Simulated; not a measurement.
Notes on Ga$_{2}$O$_{3}$

```xyz
10
Lattice="2.7683 4.6827 0.0000 2.7683 -4.6827 0.0000 0.0000 0.0000 -4.9557" Properties=species:S:1:pos:R:3 pbc="T T T"
O     1.3703    0.0000   -2.4779
O     4.1663    0.0000    0.0000
O     2.0474    2.7262   -2.0804
O     3.4892   -2.7262   -4.5583
O     3.4892    2.7262   -4.5583
O     2.0474   -2.7262   -2.0804
Ga    3.6575   -3.1411   -2.8074
Ga    1.8791    3.1411   -0.3296
Ga    1.8791   -3.1411   -0.3296
Ga    3.6575    3.1411   -2.8074
```

Method: PBE, no spin polarisation; PAW, plane waves to 420 eV, 6×6×5 Γ-centred mesh, fermi-dirac occupations (width 0.1 eV), atoms fixed.

(1) Give the Bader charges.

(2) What do density and ELF say about some of the short contacts?

(3) Is it stable against the elements?

(4) Which atom feels the largest force, and which way?

(5) What is the character of the valence top and the conduction bottom?

(6) Metal or insulator? Give the gap.

(7) What does the stress say?

Origin: a known structure type with other elements, at an estimated volume, so it need not be a known compound. Caveats: atoms or cell far from equilibrium.

Results:

(1) Bader charges in e: Ga +1.92, O -1.28. In the mean Ga gives up most and O takes most.

(2) O–Ga at 1.65 Å: least valence density 1.22 e/Å³ and ELF 0.39 there. These are pseudo-fields; inside the PAW spheres they differ from the all-electron ones.

(3) -1.56 eV an atom against the elements' usual phases (free molecules for gases, crystals otherwise, with no correction for O₂ or N₂), so it is bound against them; other compounds may still compete. Relaxing would lower it.

(4) The largest is on O1 (and as large on other atoms): 3.12 eV/Å, components (2.46, 0.00, 1.91). It makes 111° with the line to a nearest neighbour, Ga10 at 1.65 Å.

(5) Within 0.7 eV of the edges, the states project mainly on O p (92 %) below the gap and on Ga s (50 %) and O s (28 %) above it.

(6) The gap is 3.56 eV, indirect (the least direct gap found is 3.58 eV). A semilocal functional usually gives too small a gap.

(7) The pressure is 30.6 GPa (compression positive), so with the atoms held at these fractions the cell would first expand; the forces are large, so a full relaxation may end otherwise. The principal stresses 23.2, 23.4, 45.2 GPa differ, so its shape would change too.

The run behind this (10 atoms in its input) took 3 min on one thread (processor not recorded). The program was a development build.
